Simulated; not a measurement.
Computed with DFT PBE, scalar-relativistic, plane waves, PAW. All cells share a 420 eV cutoff and Γ-centred k meshes spaced about 0.3 Å⁻¹ or finer (0.25 for metals, 2π included). No spin polarisation.

These are static total energies at zero pressure.

Two relaxed structures of GaSb5P:

A.

```
CELL_PARAMETERS angstrom
4.26542 0.00000 0.00000
-2.13271 3.69397 0.00000
0.00000 0.00000 24.94864
ATOMIC_POSITIONS crystal
Ga 0.66667 0.33333 0.96334
Ga 0.33333 0.66667 0.03666
Sb 0.33333 0.66667 0.91732
Sb 0.66667 0.33333 0.08268
Sb 0.66667 0.33333 0.78446
Sb 0.33333 0.66667 0.21554
Sb 0.66667 0.33333 0.30885
Sb 0.00000 0.00000 0.37199
Sb 0.33333 0.66667 0.69115
Sb 0.00000 0.00000 0.62801
Sb 0.33333 0.66667 0.46844
Sb 0.66667 0.33333 0.53156
P 0.00000 0.00000 0.83292
P 0.00000 0.00000 0.16708
```

B.

```
CELL_PARAMETERS angstrom
7.43265 0.00000 0.00000
0.00000 4.27155 3.07110
0.00000 -4.27155 3.07110
ATOMIC_POSITIONS crystal
Ga 0.50000 0.83528 0.83528
Sb 0.78028 0.03958 0.57221
Sb 0.21973 0.57221 0.03958
Sb 0.78028 0.57221 0.03958
Sb 0.21973 0.03958 0.57221
Sb 0.50000 0.31060 0.31060
P 0.00000 0.66165 0.66165
```

Question: Which would you expect to be lower, and how large is the difference?

Answer: A is lower, by 151 meV/atom. A has space group P-3m1 (No. 164), 28.1 Å³/atom and no gap on its mesh; B has space group Amm2 (No. 38), 27.9 Å³/atom and no gap. Counting P or Sb atoms around Ga (for each partner element, those within 1.25 times its shortest distance or 1.15 times the sum of covalent radii, where it is the nearest in units of that sum or under 1.3), A has Ga 4 and B has Ga 6. A holds Sb–Sb nets (shortest 2.92 Å); in B the shortest Sb–Sb distance is 3.08 Å, near bonding range too. Even the lower one lies +0.07 eV/atom against the reference forms of the elements (uncorrected), so neither is stable at this level. In A, around Ga lie 3 Sb at 2.72 Å, 1 Sb at 2.98 Å and 3 Ga at 3.07 Å; Sb on its first site is surrounded by 3 Ga at 2.72 Å, 1 Ga at 2.98 Å and 3 P at 3.24 Å; around P lie 3 Sb at 2.74 Å and 3 Sb at 3.24 Å; 4 more sites not described. In B, Ga has 5 Sb at 2.89–2.92 Å and 1 Sb at 3.22 Å; Sb on a site of symmetry 1 has 1 P at 2.73 Å, 1 Ga at 2.89 Å, 4 Sb at 3.08–3.27 Å and 1 P at 3.55 Å; around P lie 4 Sb at 2.73 Å and 4 Sb at 3.55 Å; 1 more site not described. Both come from trial cells of a structure search, whose lowest cell (P-3m1, 29.3 Å³/atom) lies 81 meV/atom below the lower of the two.

No dispersion correction is applied, so the spacing and binding between layers, chains or molecules are poorly described (P-3m1), and this can change margins and order among such cells. Spin–orbit coupling, which can matter for Sb, is left out. Cells relaxed within their symmetry can be saddle points. Some candidate types were left out of the draw beforehand, so a known form may be missing.

Cost: 3 of the runs behind this (PBE cell relaxation; inputs of 7 to 14 atoms) took 6.2 to 20 min of wall time each, on one thread of Arm Neoverse V2. Launch command: `dft run input.yaml --threads 1 --pin off --max-ram 2560MiB --backend cpu --events-out ev --progress --plain --runs-dir out`. The hosts were shared, so the times are rough. The program was a development build.
